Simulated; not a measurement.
This run works on a generated trial structure, not on a known crystal.

Input and command of a plane-wave DFT calculation:

```yaml
crystal:
  lattice:
    - [5.09216918, 0.0, 0.0]
    - [-2.54608459, 4.40994787, 0.0]
    - [0.0, 0.0, 10.75774421]
  atoms:
    - { symbol: In, position: [0.33333333, 0.66666667, 0.0] }
    - { symbol: In, position: [0.66666667, 0.33333333, 0.0] }
    - { symbol: Te, position: [0.0, 0.0, 0.0] }
    - { symbol: Br, position: [0.33333333, 0.66666667, 0.68138977] }
    - { symbol: Br, position: [0.66666667, 0.33333333, 0.68138977] }
    - { symbol: Br, position: [0.66666667, 0.33333333, 0.31861023] }
    - { symbol: Br, position: [0.33333333, 0.66666667, 0.31861023] }
basis:
  ecutwfc: 420
kpoints:
  mp_grid: { grid: [3, 3, 1] }
hamiltonian:
  xc: pbe
scf:
  occupations: { method: gaussian, width: 0.15 }
  lower_state_search: "off"
output:
  forces: true
  stress: true
  eigenvalues: true
relax:
  adjacent_minimum: "off"
  f_tol: 0.08
  max_steps: 16
  cell: { stress_tol: 0.8 }
```

```bash
dft run input.yaml --threads 1 --pin off --max-ram 2560MiB --backend cpu --events-out ev --progress --plain --runs-dir out
```

Processor: AMD EPYC (Zen 3), 1 thread, on a host shared with other jobs.

**Question.** How long does it run, and how much memory does it take?

**Answer.** About 2.5 min, peak memory 0.56 GiB. It solves 42 bands at 3 k points (after reduction by symmetry) with about 6449 plane waves (on the last cell), in 119 SCF iterations over 15 ionic steps.
